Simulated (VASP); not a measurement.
# GeSi in VASP: one cell, several levels of theory, part 2 of 2

The system is GeSi, a lower-symmetry cell derived from the zincblende prototype, a generated structure that needn't be the ground state.

VASP 6.6.1, plane waves, PAW. Earlier steps stand in the parts before.

## Step 3: r2SCAN at this geometry

The input, INCAR:

```
ENCUT = 520.000000
SIGMA = 0.010000
EDIFF = 1.00e-07
ALGO = Normal
METAGGA = R2SCAN
PREC = Accurate
IBRION = -1
ISIF = 2
ISMEAR = 0
NBANDS = 16
NELM = 120
NSW = 0
LASPH = .TRUE.
LCHARG = .TRUE.
LELF = .TRUE.
LWAVE = .FALSE.
LREAL = .FALSE.
```

The input, KPOINTS:

```
KPOINTS created by Atomic Simulation Environment
0
Gamma
8 8 8
0 0 0
```

The input, KPOINTS_OPT:

```
special points
7
Reciprocal
0.0000000000 0.0000000000 0.0000000000 1
-0.5000000000 -0.5000000000 0.0000000000 1
-0.3750000000 -0.3750000000 0.2500000000 1
-0.3750000000 0.0000000000 0.3750000000 1
0.0000000000 0.0000000000 0.5000000000 1
-0.5000000000 -0.2500000000 0.2500000000 1
-0.4000000000 -0.4000000000 0.0000000000 1
```

The input, POSCAR:

```
Ge Si
 1.0000000000000000
     0.0000000000000000    2.7723312756000000    2.7723312756000000
     2.8629865083000001    0.0000000000000000    2.7723312756000000
     2.8629865083000001    2.7723312756000000    0.0000000000000000
 Ge  Si
   1   1
Cartesian
  0.0000000000000000  0.0000000000000000  0.0000000000000000
  1.4314932541500003  1.3861656378000000  1.3861656378000000
```

Launch:

```console
mpirun -np 1 vasp_std
```

Printed to the terminal (iteration lines stand in OSZICAR):

```text
POSCAR found type information on POSCAR GeSi
 POSCAR found :  2 types and       2 ions
 -----------------------------------------------------------------------------
|                                                                             |
|                                                                             |
|     You enforced a specific xc type in the INCAR file but a different       |
|     I HOPE YOU KNOW WHAT YOU ARE DOING!                                     |
|                                                                             |
 -----------------------------------------------------------------------------

 LDA part: xc-table for (None), standard interpolation
 POSCAR, INCAR and KPOINTS ok, starting setup
 FFT: planning ... GRIDC
 FFT: planning ... GRID_SOFT
 FFT: planning ... GRID
 WAVECAR not read
 entering main loop
 Start KPOINTS_OPT (optional k-point list driver)
k-point batch [1-7\7]
```

OSZICAR:

```text
N       E                     dE             d eps       ncg     rms          rms(c)
DAV:   1     0.805747171650E+02    0.80575E+02   -0.93292E+03  1968   0.236E+03
DAV:   2    -0.131034188001E+02   -0.93678E+02   -0.89844E+02  2088   0.464E+02
DAV:   3    -0.242317185487E+02   -0.11128E+02   -0.11096E+02  2320   0.913E+01
DAV:   4    -0.245172460219E+02   -0.28553E+00   -0.28549E+00  2352   0.152E+01
DAV:   5    -0.245229717520E+02   -0.57257E-02   -0.57257E-02  2360   0.248E+00    0.453E+00
DAV:   6    -0.225994085619E+02    0.19236E+01   -0.18726E-01  2264   0.661E+00    0.291E+00
DAV:   7    -0.225917526371E+02    0.76559E-02   -0.95701E-02  2184   0.332E+00    0.299E-01
DAV:   8    -0.225908508157E+02    0.90182E-03   -0.52343E-03  2544   0.122E+00    0.226E-01
DAV:   9    -0.225908879647E+02   -0.37149E-04   -0.17956E-03  2400   0.839E-01    0.597E-02
DAV:  10    -0.225908954231E+02   -0.74584E-05   -0.13873E-04  2376   0.132E-01    0.245E-02
DAV:  11    -0.225908972197E+02   -0.17966E-05   -0.12706E-05  2352   0.297E-02    0.905E-03
DAV:  12    -0.225908971379E+02    0.81863E-07   -0.16161E-06  2456   0.224E-02    0.503E-03
DAV:  13    -0.225908979784E+02   -0.84056E-06   -0.21020E-06  2576   0.285E-02    0.956E-04
DAV:  14    -0.225908980288E+02   -0.50342E-07   -0.10619E-07  1624   0.631E-03
   1 F= -.22590898E+02 E0= -.22590898E+02  d E =-.348041E-57
       N       E                     dE             ncg
DAV:   1     0.787781849413E+03   -0.46046E+04      232
DAV:   2     0.171821160353E+03   -0.61596E+03      240
DAV:   3     0.983220786970E+02   -0.73499E+02      280
DAV:   4     0.966965273775E+02   -0.16256E+01      280
DAV:   5     0.966642506620E+02   -0.32277E-01      296
DAV:   6     0.966631727030E+02   -0.10780E-02      304
DAV:   7     0.966631239913E+02   -0.48712E-04      296
DAV:   8     0.966631223314E+02   -0.16599E-05      296
DAV:   9     0.966631222508E+02   -0.80584E-07      248
```

From OUTCAR:

```text
k-points           NKPTS =     59   k-points in BZ     NKDIM =     59   number of bands    NBANDS=     16

   NELECT =      18.0000    total number of electrons

   dimension x,y,z NGX =    30 NGY =   30 NGZ =   30
   dimension x,y,z NGXF=    60 NGYF=   60 NGZF=   60

  energy-cutoff  :      520.00
  volume of cell :       44.01
      direct lattice vectors                 reciprocal lattice vectors
     0.000000000  2.772331276  2.772331276    -0.174642807  0.180353627  0.180353627
     2.862986508  0.000000000  2.772331276     0.174642807 -0.180353627  0.180353627
     2.862986508  2.772331276  0.000000000     0.174642807  0.180353627 -0.180353627

 k-points in reciprocal lattice and weights: KPOINTS created by Atomic Simulation Env
   0.00000000  0.00000000  0.00000000       0.002
   0.12500000  0.00000000  0.00000000       0.016
   0.25000000  0.00000000  0.00000000       0.016
   0.37500000  0.00000000  0.00000000       0.016
   0.50000000  0.00000000  0.00000000       0.008
   0.12500000  0.12500000  0.00000000       0.008
   0.25000000  0.12500000  0.00000000       0.031
   0.37500000  0.12500000  0.00000000       0.031
[... 51 more k-points ...]

 E-fermi :   5.1340

 k-point     1 :       0.0000    0.0000    0.0000
  band No.  band energies     occupation
      1     -20.0504      2.00000
      2     -20.0483      2.00000
      3     -20.0483      2.00000
      4     -20.0190      2.00000
      5     -20.0170      2.00000
      6      -7.7705      2.00000
      7       4.7653      2.00000
      8       5.0238      2.00000
      9       5.0238      2.00000
     10       6.7069      0.00000
     11       7.5968      0.00000
     12       7.5968      0.00000
     13       7.7478      0.00000
     14      12.6748      0.00000
     15      13.5284      0.00000
     16      14.1452      0.00000

 k-point     2 :       0.1250    0.0000    0.0000
  band No.  band energies     occupation
      1     -20.0498      2.00000
      2     -20.0479      2.00000
      3     -20.0474      2.00000
      4     -20.0191      2.00000
      5     -20.0168      2.00000
      6      -7.5702      2.00000
      7       3.0132      2.00000
      8       4.5256      2.00000
      9       4.7159      2.00000
     10       6.9642      0.00000
     11       8.0521      0.00000
     12       8.1250      0.00000
     13       9.0066      0.00000
     14      13.0024      0.00000
     15      13.4779      0.00000
     16      13.4998      0.00000

 k-point     3 :       0.2500    0.0000    0.0000
  band No.  band energies     occupation
      1     -20.0491      2.00000
      2     -20.0466      2.00000
      3     -20.0455      2.00000
      4     -20.0190      2.00000
      5     -20.0163      2.00000
      6      -6.9892      2.00000
      7       0.5781      2.00000
      8       3.9691      2.00000
      9       4.2142      2.00000
     10       6.4853      0.00000
     11       8.6892      0.00000
     12       8.7247      0.00000
     13      11.3995      0.00000
     14      13.0151      0.00000
     15      13.1835      0.00000
     16      14.0174      0.00000

 k-point     4 :       0.3750    0.0000    0.0000
  band No.  band energies     occupation
      1     -20.0489      2.00000
      2     -20.0449      2.00000
      3     -20.0439      2.00000
      4     -20.0187      2.00000
      5     -20.0156      2.00000
      6      -6.1360      2.00000
      7      -1.4541      2.00000
      8       3.5713      2.00000
      9       3.8630      2.00000
     10       6.1088      0.00000
     11       8.7301      0.00000
     12       8.8852      0.00000
     13      12.9670      0.00000
     14      14.1479      0.00000
     15      14.3038      0.00000
     16      14.6360      0.00000

 k-point     5 :       0.5000    0.0000    0.0000
  band No.  band energies     occupation
      1     -20.0489      2.00000
      2     -20.0443      2.00000
      3     -20.0432      2.00000
      4     -20.0185      2.00000
      5     -20.0152      2.00000
      6      -5.5633      2.00000
      7      -2.4274      2.00000
      8       3.4323      2.00000
      9       3.7421      2.00000
     10       5.9754      0.00000
     11       8.6608      0.00000
     12       8.8422      0.00000
     13      12.8835      0.00000
     14      16.0033      0.00000
     15      16.0590      0.00000
     16      16.3712      0.00000

 k-point     6 :       0.1250    0.1250    0.0000
  band No.  band energies     occupation
      1     -20.0493      2.00000
      2     -20.0485      2.00000
      3     -20.0467      2.00000
      4     -20.0195      2.00000
      5     -20.0164      2.00000
      6      -7.4978      2.00000
      7       3.1995      2.00000
      8       3.9559      2.00000
      9       4.1219      2.00000
     10       7.0230      0.00000
     11       8.3294      0.00000
     12       8.7077      0.00000
     13       9.0066      0.00000
     14      12.4596      0.00000
     15      13.8128      0.00000
     16      13.9629      0.00000

 k-point     7 :       0.2500    0.1250    0.0000
  band No.  band energies     occupation
      1     -20.0498      2.00000
      2     -20.0463      2.00000
      3     -20.0449      2.00000
      4     -20.0199      2.00000
      5     -20.0157      2.00000
      6      -7.0349      2.00000
      7       1.2301      2.00000
      8       3.4342      2.00000
      9       3.6078      2.00000
     10       7.1285      0.00000
     11       8.2717      0.00000
     12       9.6567      0.00000
     13      10.1540      0.00000
     14      12.6612      0.00000
     15      14.0651      0.00000
     16      14.9705      0.00000

 k-point     8 :       0.3750    0.1250    0.0000
  band No.  band energies     occupation
      1     -20.0496      2.00000
      2     -20.0444      2.00000
      3     -20.0434      2.00000
      4     -20.0198      2.00000
      5     -20.0151      2.00000
      6      -6.2460      2.00000
      7      -0.8511      2.00000
      8       2.9278      2.00000
      9       3.1945      2.00000
     10       7.0684      0.00000
     11       8.6367      0.00000
     12       9.7749      0.00000
     13      10.8044      0.00000
     14      14.5992      0.00000
     15      14.8051      0.00000
     16      15.2827      0.00000

 k-point     9 :       0.5000    0.1250    0.0000
  band No.  band energies     occupation
      1     -20.0490      2.00000
      2     -20.0436      2.00000
      3     -20.0427      2.00000
      4     -20.0192      2.00000
      5     -20.0150      2.00000
      6      -5.4603      2.00000
      7      -2.2560      2.00000
      8       2.5019      2.00000
      9       3.1684      2.00000
     10       6.9016      0.00000
     11       8.7687      0.00000
     12       9.4738      0.00000
     13      12.5203      0.00000
     14      14.3657      0.00000
     15      16.0819      0.00000
     16      16.8166      0.00000

 k-point    10 :      -0.3750    0.1250    0.0000
  band No.  band energies     occupation
      1     -20.0488      2.00000
      2     -20.0438      2.00000
      3     -20.0432      2.00000
      4     -20.0187      2.00000
      5     -20.0156      2.00000
      6      -5.6911      2.00000
      7      -1.8949      2.00000
      8       2.3451      2.00000
      9       3.4576      2.00000
     10       6.9726      0.00000
     11       8.9513      0.00000
     12       9.2183      0.00000
     13      12.9984      0.00000
     14      13.9187      0.00000
     15      14.5100      0.00000
     16      16.3691      0.00000

 k-point    11 :      -0.2500    0.1250   -0.0000
  band No.  band energies     occupation
      1     -20.0492      2.00000
      2     -20.0453      2.00000
      3     -20.0442      2.00000
      4     -20.0188      2.00000
      5     -20.0163      2.00000
      6      -6.5595      2.00000
      7      -0.1827      2.00000
      8       2.5469      2.00000
      9       3.9799      2.00000
     10       7.2662      0.00000
     11       8.8526      0.00000
     12       9.1885      0.00000
     13      11.3039      0.00000
     14      12.3703      0.00000
     15      14.7543      0.00000
     16      15.5435      0.00000

 k-point    12 :      -0.1250    0.1250    0.0000
  band No.  band energies     occupation
      1     -20.0498      2.00000
      2     -20.0472      2.00000
      3     -20.0457      2.00000
      4     -20.0189      2.00000
      5     -20.0168      2.00000
      6      -7.2455      2.00000
      7       1.7679      2.00000
      8       3.3107      2.00000
      9       4.5205      2.00000
     10       7.4831      0.00000
     11       8.1973      0.00000
     12       8.6304      0.00000
     13      10.2303      0.00000
     14      12.2184      0.00000
     15      13.6063      0.00000
     16      14.5869      0.00000

[... the tables of k-points 13 to 59 left out ...]

  Total       -1.3005242     -0.4101083     -0.4101083      0.0000000      0.0000000      0.0000000
  in kB      -47.3466741    -14.9303351    -14.9303351      0.0000000      0.0000000      0.0000000
  external PRESSURE =     -25.7357815 kB  Pullay stress =       0.0000000 kB

 POSITION                                       TOTAL-FORCE (eV/Angst)
 -----------------------------------------------------------------------------------
      0.00000      0.00000      0.00000         0.000000      0.000000      0.000000
      1.43149      1.38617      1.38617        -0.000000     -0.000000     -0.000000
 -----------------------------------------------------------------------------------
    total drift:                               -0.000025     -0.000009     -0.000009

  FREE ENERGIE OF THE ION-ELECTRON SYSTEM (eV)
  ---------------------------------------------------
  free  energy   TOTEN  =       -22.5908980288 eV

  energy  without entropy=      -22.5908980288  energy(sigma->0) =      -22.59089803
```

Hardware: 1 MPI rank of Intel Xeon Platinum 8488C, shared host.

The levels at the points of KPOINTS_OPT are read from vasprun.xml.

Near the gap, in eV above the top of the last filled band v; c is the band after it:

```
point    v−1      v     c   c+1
    Γ   0.00   0.00  1.68  2.57
    X  -3.20  -3.19  0.72  1.00
    U  -4.42  -2.76  1.29  4.22
    K  -4.42  -2.76  1.29  4.22
    L  -1.59  -1.28  0.95  3.64
    W  -4.02  -3.95  4.32  4.43
```

Gap with r2SCAN: 0.64 eV, valence top at Γ, conduction bottom at (-0.40, -0.40, 0.00). Least direct gap: 1.68 eV. The pressure is -2.57 GPa; the forces vanish within 0.01 eV/Å.

## Step 4: Summary

The summary covers parts 1 to 2.

```
 level  gap (eV)  pressure (GPa)  unnamed: gap (eV)  unnamed: pressure (GPa)
   PBE      0.45           -0.33              0.44                   -0.23
r2SCAN      0.64           -2.57              0.64                   -2.53
```

What this shows: The gap spans 0.45 eV (PBE) to 0.64 eV (r2SCAN). At this one volume the pressure spans -2.6 GPa (r2SCAN) to -0.3 GPa (PBE): PBE wants the largest cell and r2SCAN the smallest. The two programs agree on the gap within 0.01 eV, far less than the spread between functionals. The two codes have different PAW datasets and cutoffs.

Wall times with 2 atoms in the input: PBE single point, 68 s; r2SCAN single point, 3.6 min. They ran on one MPI rank of Intel Xeon Platinum 8488C. This isn't a like-for-like benchmark. The machines were shared with other jobs.
